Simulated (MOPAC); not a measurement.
# AlN at PM7: moving one setting at a time, part 2 of 2

Aim: start from a run with usual settings and see what each changed setting does to the results.

MOPAC 23.2.5. Earlier steps stand in the parts before.

### Step 5. Change: CUTOFP = 10

run.mop reads:

```
PM7 1SCF CUTOFP=10 GRADIENTS AUX(PRECISION=6) THREADS=1
crystal as a cluster of 4x4x2 conventional cells

Al -0.000000 1 1.793650 1 9.940776 1
Al 1.553347 1 0.896825 1 2.472889 1
N -0.000000 1 1.793650 1 1.883379 1
N 1.553347 1 0.896825 1 4.372674 1
Al -0.000000 1 1.793650 1 4.962185 1
Al 1.553347 1 0.896825 1 7.451481 1
N -0.000000 1 1.793650 1 6.861970 1
N 1.553347 1 0.896825 1 9.351266 1
Al -1.553347 1 4.484126 1 9.940776 1
Al -0.000000 1 3.587301 1 2.472889 1
N -1.553347 1 4.484126 1 1.883379 1
N -0.000000 1 3.587301 1 4.372674 1
Al -1.553347 1 4.484126 1 4.962185 1
Al -0.000000 1 3.587301 1 7.451481 1
N -1.553347 1 4.484126 1 6.861970 1
N -0.000000 1 3.587301 1 9.351266 1
Al -3.106694 1 7.174602 1 9.940776 1
Al -1.553347 1 6.277777 1 2.472889 1
N -3.106694 1 7.174602 1 1.883379 1
N -1.553347 1 6.277777 1 4.372674 1
Al -3.106694 1 7.174602 1 4.962185 1
Al -1.553347 1 6.277777 1 7.451481 1
N -3.106694 1 7.174602 1 6.861970 1
N -1.553347 1 6.277777 1 9.351266 1
Al -4.660041 1 9.865078 1 9.940776 1
Al -3.106694 1 8.968252 1 2.472889 1
N -4.660041 1 9.865078 1 1.883379 1
N -3.106694 1 8.968252 1 4.372674 1
Al -4.660041 1 9.865078 1 4.962185 1
Al -3.106694 1 8.968252 1 7.451481 1
N -4.660041 1 9.865078 1 6.861970 1
N -3.106694 1 8.968252 1 9.351266 1
Al 3.106694 1 1.793650 1 9.940776 1
Al 4.660041 1 0.896825 1 2.472889 1
N 3.106694 1 1.793650 1 1.883379 1
N 4.660041 1 0.896825 1 4.372674 1
Al 3.106694 1 1.793650 1 4.962185 1
Al 4.660041 1 0.896825 1 7.451481 1
N 3.106694 1 1.793650 1 6.861970 1
N 4.660041 1 0.896825 1 9.351266 1
Al 1.553347 1 4.484126 1 9.940776 1
Al 3.106694 1 3.587301 1 2.472889 1
N 1.553347 1 4.484126 1 1.883379 1
N 3.106694 1 3.587301 1 4.372674 1
Al 1.553347 1 4.484126 1 4.962185 1
Al 3.106694 1 3.587301 1 7.451481 1
N 1.553347 1 4.484126 1 6.861970 1
N 3.106694 1 3.587301 1 9.351266 1
Al -0.000000 1 7.174602 1 9.940776 1
Al 1.553347 1 6.277777 1 2.472889 1
N -0.000000 1 7.174602 1 1.883379 1
N 1.553347 1 6.277777 1 4.372674 1
Al -0.000000 1 7.174602 1 4.962185 1
Al 1.553347 1 6.277777 1 7.451481 1
N -0.000000 1 7.174602 1 6.861970 1
N 1.553347 1 6.277777 1 9.351266 1
Al -1.553347 1 9.865078 1 9.940776 1
Al -0.000000 1 8.968252 1 2.472889 1
N -1.553347 1 9.865078 1 1.883379 1
N -0.000000 1 8.968252 1 4.372674 1
Al -1.553347 1 9.865078 1 4.962185 1
Al -0.000000 1 8.968252 1 7.451481 1
N -1.553347 1 9.865078 1 6.861970 1
N -0.000000 1 8.968252 1 9.351266 1
Al 6.213388 1 1.793650 1 9.940776 1
Al 7.766734 1 0.896825 1 2.472889 1
N 6.213388 1 1.793650 1 1.883379 1
N 7.766734 1 0.896825 1 4.372674 1
Al 6.213388 1 1.793650 1 4.962185 1
Al 7.766734 1 0.896825 1 7.451481 1
N 6.213388 1 1.793650 1 6.861970 1
N 7.766734 1 0.896825 1 9.351266 1
Al 4.660041 1 4.484126 1 9.940776 1
Al 6.213388 1 3.587301 1 2.472889 1
N 4.660041 1 4.484126 1 1.883379 1
N 6.213388 1 3.587301 1 4.372674 1
Al 4.660041 1 4.484126 1 4.962185 1
Al 6.213388 1 3.587301 1 7.451481 1
N 4.660041 1 4.484126 1 6.861970 1
N 6.213388 1 3.587301 1 9.351266 1
Al 3.106694 1 7.174602 1 9.940776 1
Al 4.660041 1 6.277777 1 2.472889 1
N 3.106694 1 7.174602 1 1.883379 1
N 4.660041 1 6.277777 1 4.372674 1
Al 3.106694 1 7.174602 1 4.962185 1
Al 4.660041 1 6.277777 1 7.451481 1
N 3.106694 1 7.174602 1 6.861970 1
N 4.660041 1 6.277777 1 9.351266 1
Al 1.553347 1 9.865078 1 9.940776 1
Al 3.106694 1 8.968252 1 2.472889 1
N 1.553347 1 9.865078 1 1.883379 1
N 3.106694 1 8.968252 1 4.372674 1
Al 1.553347 1 9.865078 1 4.962185 1
Al 3.106694 1 8.968252 1 7.451481 1
N 1.553347 1 9.865078 1 6.861970 1
N 3.106694 1 8.968252 1 9.351266 1
Al 9.320081 1 1.793650 1 9.940776 1
Al 10.873428 1 0.896825 1 2.472889 1
N 9.320081 1 1.793650 1 1.883379 1
N 10.873428 1 0.896825 1 4.372674 1
Al 9.320081 1 1.793650 1 4.962185 1
Al 10.873428 1 0.896825 1 7.451481 1
N 9.320081 1 1.793650 1 6.861970 1
N 10.873428 1 0.896825 1 9.351266 1
Al 7.766734 1 4.484126 1 9.940776 1
Al 9.320081 1 3.587301 1 2.472889 1
N 7.766734 1 4.484126 1 1.883379 1
N 9.320081 1 3.587301 1 4.372674 1
Al 7.766734 1 4.484126 1 4.962185 1
Al 9.320081 1 3.587301 1 7.451481 1
N 7.766734 1 4.484126 1 6.861970 1
N 9.320081 1 3.587301 1 9.351266 1
Al 6.213388 1 7.174602 1 9.940776 1
Al 7.766734 1 6.277777 1 2.472889 1
N 6.213388 1 7.174602 1 1.883379 1
N 7.766734 1 6.277777 1 4.372674 1
Al 6.213388 1 7.174602 1 4.962185 1
Al 7.766734 1 6.277777 1 7.451481 1
N 6.213388 1 7.174602 1 6.861970 1
N 7.766734 1 6.277777 1 9.351266 1
Al 4.660041 1 9.865078 1 9.940776 1
Al 6.213388 1 8.968252 1 2.472889 1
N 4.660041 1 9.865078 1 1.883379 1
N 6.213388 1 8.968252 1 4.372674 1
Al 4.660041 1 9.865078 1 4.962185 1
Al 6.213388 1 8.968252 1 7.451481 1
N 4.660041 1 9.865078 1 6.861970 1
N 6.213388 1 8.968252 1 9.351266 1
Tv 12.426775 1 0.000000 1 0.000000 1
Tv -6.213388 1 10.761903 1 0.000000 1
Tv 0.000000 1 0.000000 1 9.957183 1
```

Run with:

```bash
$ mopac run.mop
```

The program printed (excerpt; [...] marks lines left out):

```text
[...]
           Empirical Formula: N64 Al64  =   128 atoms
[...]
     SCF FIELD WAS ACHIEVED
[...]
                                                       MOPAC v23.2.5 Linux
          FINAL HEAT OF FORMATION =      -1287.40267 KCAL/MOL =   -5386.49275 KJ/MOL
          H.o.F. per unit cell    =        -20.11567 KCAL, for 64 unit cells, unit cell = N1 Al1
          GRADIENT NORM           =       2543.97222          =       224.85750 PER ATOM
          IONIZATION POTENTIAL    =          6.440614 EV
          HOMO LUMO ENERGIES (EV) =         -6.441  3.279
          NO. OF FILLED LEVELS    =        256
          MOLECULAR WEIGHT        =       2623.2474         POINT GROUP:  Cs
          VOLUME OF UNIT CELL     =       1331.631 CUBIC ANGSTROMS
          DENSITY                 =          3.271 GRAMS/CC
                              A   =         12.427 ANGSTROMS
                              B   =         12.427 ANGSTROMS
                              C   =          9.957 ANGSTROMS
[...]
              NET ATOMIC CHARGES AND DIPOLE CONTRIBUTIONS
  ATOM NO.   TYPE          CHARGE      No. of ELECS.   s-Pop       p-Pop       d-Pop
    1         Al           0.353381        2.6466     0.24046     1.25394     1.15221
    2         Al           0.353329        2.6467     0.24047     1.25403     1.15217
    3          N          -0.353463        5.3535     1.42481     3.92865
    4          N          -0.353346        5.3533     1.42482     3.92853
    5         Al           0.353232        2.6468     0.24057     1.25406     1.15214
    6         Al           0.353304        2.6467     0.24057     1.25394     1.15218
    7          N          -0.353206        5.3532     1.42487     3.92834
    8          N          -0.353256        5.3533     1.42486     3.92840
    9         Al           0.353392        2.6466     0.24047     1.25393     1.15221
   10         Al           0.353329        2.6467     0.24047     1.25403     1.15217
   11          N          -0.353438        5.3534     1.42481     3.92862
   12          N          -0.353362        5.3534     1.42482     3.92854
[...]
 * JOB ENDED NORMALLY *
[...]
```

It took 18 s on 1 thread of Arm Neoverse N1, shared host; peak memory 0.16 GiB.

Against the reference run the gap moves by +0.01 eV and the energy by -0.9 meV/atom.

### Step 6. Change: method = AM1

Edit run.mop of step 5 so:

```diff
@@ -1,2 +1,2 @@
-PM7 1SCF CUTOFP=10 GRADIENTS AUX(PRECISION=6) THREADS=1
+AM1 1SCF GRADIENTS AUX(PRECISION=6) THREADS=1
 crystal as a cluster of 4x4x2 conventional cells
```

Run with:

```bash
$ mopac run.mop
```

The program printed (excerpt; [...] marks lines left out):

```text
[...]
           Empirical Formula: N64 Al64  =   128 atoms
[...]
     SCF FIELD WAS ACHIEVED
[...]
                                                       MOPAC v23.2.5 Linux
          FINAL HEAT OF FORMATION =      -3580.95432 KCAL/MOL =  -14982.71288 KJ/MOL
          H.o.F. per unit cell    =        -55.95241 KCAL, for 64 unit cells, unit cell = N1 Al1
          GRADIENT NORM           =       1664.07207          =       147.08458 PER ATOM
          IONIZATION POTENTIAL    =          7.834607 EV
          HOMO LUMO ENERGIES (EV) =         -7.835  0.167
          NO. OF FILLED LEVELS    =        256
          MOLECULAR WEIGHT        =       2623.2474         POINT GROUP:  Cs
          VOLUME OF UNIT CELL     =       1331.631 CUBIC ANGSTROMS
          DENSITY                 =          3.271 GRAMS/CC
                              A   =         12.427 ANGSTROMS
                              B   =         12.427 ANGSTROMS
                              C   =          9.957 ANGSTROMS
[...]
              NET ATOMIC CHARGES AND DIPOLE CONTRIBUTIONS
  ATOM NO.   TYPE          CHARGE      No. of ELECS.   s-Pop       p-Pop
    1         Al           0.380481        2.6195     0.87303     1.74649
    2         Al           0.380521        2.6195     0.87310     1.74637
    3          N          -0.380589        5.3806     1.56630     3.81429
    4          N          -0.380533        5.3805     1.56631     3.81422
    5         Al           0.380530        2.6195     0.87302     1.74644
    6         Al           0.380576        2.6194     0.87303     1.74639
    7          N          -0.380614        5.3806     1.56626     3.81436
    8          N          -0.380444        5.3804     1.56637     3.81407
    9         Al           0.380509        2.6195     0.87307     1.74643
   10         Al           0.380510        2.6195     0.87308     1.74641
   11          N          -0.380520        5.3805     1.56635     3.81417
   12          N          -0.380612        5.3806     1.56627     3.81434
[...]
 * JOB ENDED NORMALLY *
[...]
```

Wall time 18 s (1 thread of Arm Neoverse N1, shared host); peak memory 0.049 GiB.

Totals of another method or basis aren't compared here.

### Step 7. Change: CHARGE = 2

Edit run.mop of step 6 so:

```diff
@@ -1,2 +1,2 @@
-AM1 1SCF GRADIENTS AUX(PRECISION=6) THREADS=1
+PM7 1SCF CHARGE=2 GRADIENTS AUX(PRECISION=6) THREADS=1
 crystal as a cluster of 4x4x2 conventional cells
```

Run with:

```bash
$ mopac run.mop
```

The program printed:

```text
[... start of the log left out ...]
                              PM7 CALCULATION RESULTS

 *******************************************************************************
 *  PM7        - The PM7 Hamiltonian to be used
 *
 *
 *
 *                 CHARGE ON SYSTEM = +2
 *
 *
 *

          INFINITE SYSTEMS MUST HAVE A ZERO CHARGE ON THE UNIT CELL

          Unit cell has a charge. Correct fault and re-submit
 *
 *  Errors detected in keywords.  Job stopped here to avoid wasting time.
 *
 *******************************************************************************

 ******************************************************************************
 *                                                                            *
 *     Error and normal termination messages reported in this calculation     *
 *                                                                            *
 * Unit cell has a charge. Correct fault and re-submit                        *
 * JOB ENDED NORMALLY                                                         *
 *                                                                            *
 ******************************************************************************

 TOTAL JOB TIME:             0.00 SECONDS

 == MOPAC DONE ==
```

Wall time 0.07 s (1 thread of Arm Neoverse N1, shared host); peak memory 0.014 GiB.

The program refused the job: «Unit cell has a charge. Correct fault and re-submit».

### Step 8. Change: cluster = 1x1x1

run.mop reads:

```
PM7 1SCF GRADIENTS AUX(PRECISION=6) THREADS=1
crystal as a cluster of 1x1x1 conventional cells

Al -0.000000 1 1.793650 1 4.962185 1
Al 1.553347 1 0.896825 1 2.472889 1
N -0.000000 1 1.793650 1 1.883379 1
N 1.553347 1 0.896825 1 4.372674 1
Tv 3.106694 1 0.000000 1 0.000000 1
Tv -1.553347 1 2.690476 1 0.000000 1
Tv 0.000000 1 0.000000 1 4.978592 1
```

Run with:

```bash
$ mopac run.mop
```

The program printed:

```text
[... start of the log left out ...]
     2        Al          1.5533      0.8968      2.4729
     3         N         -0.0000      1.7936      1.8834
     4         N          1.5533      0.8968      4.3727

 General Reference for PM7:
 "Optimization of Parameters for Semiempirical Methods VI: More Modifications to the
 NDDO Approximations and Re-optimization of Parameters", J. J. P. Stewart, J. Mol. Mod., 1:32, 19 (2013)

           Empirical Formula: N2 Al2  =     4 atoms

          Translation vector length 1:    3.107 Angstroms
          Translation vector length 2:    3.107 Angstroms
          Translation vector length 3:    4.979 Angstroms

          Distance between faces 2 and 3 is unreasonably small: 2.690 Angstroms, min: 4.000
          Distance between faces 1 and 3 is unreasonably small: 2.690 Angstroms, min: 4.000

          One or more translation vectors are unreasonably small
          To over-ride this safety check, add keyword 'GEO-OK'

 ******************************************************************************
 *                                                                            *
 *     Error and normal termination messages reported in this calculation     *
 *                                                                            *
 * One or more translation vectors are unreasonably small                     *
 * JOB ENDED NORMALLY                                                         *
 *                                                                            *
 ******************************************************************************

 TOTAL JOB TIME:             0.01 SECONDS

 == MOPAC DONE ==
```

Run time: 0.06 s. Hardware: 1 thread of Arm Neoverse N1, shared host; peak memory 0.014 GiB.

The program refused the job.

### Step 9. What moved

The summary covers parts 1 to 2.

| change | ends | gap (eV) | energy (meV/atom) | pressure (GPa) | time |
| --- | --- | --- | --- | --- | --- |
| none | converged | 9.71 | 0 | – | 41 s |
| method = PM3 | converged | -3.10 | – | – | 27 s |
| method = MNDOD | converged | +0.08 | – | – | 43 s |
| CUTOFP = 10 | converged | +0.01 | -0.9 | – | 18 s |
| method = AM1 | converged | -1.71 | – | – | 18 s |
| CHARGE = 2 | refused | – | – | – | 0.07 s |
| cluster = 1x1x1 | refused | – | – | – | 0.06 s |

The first row holds values, the others changes from it. Keys are the program's: temperature in eV (tblite) or K (CP2K), cutoffs in Ry, CUTOFP in Å. CUTOFP = 10 moves the energy by -0.9 meV/atom. 2 of the 6 changes gave no result. The changed runs test settings; they are no properties of the crystal.
